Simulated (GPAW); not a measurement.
TiSi2:

```xyz
3
Lattice="4.3746 0.0000 0.0000 -2.1873 3.7885 0.0000 0.0000 0.0000 2.5610" Properties=species:S:1:pos:R:3 pbc="T T T"
Ti    0.0000    0.0000    0.0000
Si    0.0000    2.5257    1.2805
Si    2.1873    1.2628    1.2805
```

The cell was built by a generator and needn't be a form met in nature.

| Property | Result |
| --- | --- |
| Program | GPAW 26.7.0 |
| Task | relaxation of cell and atoms |
| Functional | PBE |
| Dispersion | D3 |
| Potentials or basis | GPAW PAW data sets (gpaw-data 1.2.1) |
| Cutoff | 600 eV |
| Basis | pw |
| k mesh | 6 × 6 × 9 |
| Occupations | fermi-dirac, width 0.05 eV |
| Spin | no spin polarisation |

At the start: pressure -4.2 GPa; volume 14.15 Å³/atom.

Task: How do energy, volume and symmetry change on relaxing?

Result: Over 6 steps the energy falls by 5.8 meV/atom and the volume is 13.70 Å³/atom (-3.2 %); space group P6/mmm (No. 191, to 0.05 Å).

Step by step:
```tsv
step	energy change (eV)	largest force (eV/Å)	pressure (GPa)	volume (Å³)
1	0.0000	0.0000	-4.16	42.45
2	-0.0051	0.0000	-3.54	42.22
3	-0.0166	0.0000	0.33	40.96
4	-0.0169	0.0000	0.14	41.02
5	-0.0173	0.0000	-0.08	41.08
6	-0.0174	0.0000	-0.13	41.09
```

Final structure:
```yaml
crystal:
  lattice:
    - [4.31286, 0.00000, 0.00000]
    - [-2.15643, 3.73504, 0.00000]
    - [0.00000, 0.00000, 2.55083]
  atoms:
    - { symbol: Ti, position: [0.00000, 0.00000, 0.00000] }
    - { symbol: Si, position: [0.33333, 0.66667, 0.50000] }
    - { symbol: Si, position: [0.66667, 0.33333, 0.50000] }
```

Caveat: the real-space grid changes only in steps as the cell moves; pairwise dispersion overbinds metals, which lowers pressure and volume.

Timing: the PBE+D3 cell relaxation behind this (3 atoms in its input) needed 88 s of wall time on one thread of Intel Xeon Platinum 8488C (Sapphire Rapids). The host was shared, so the time is rough.
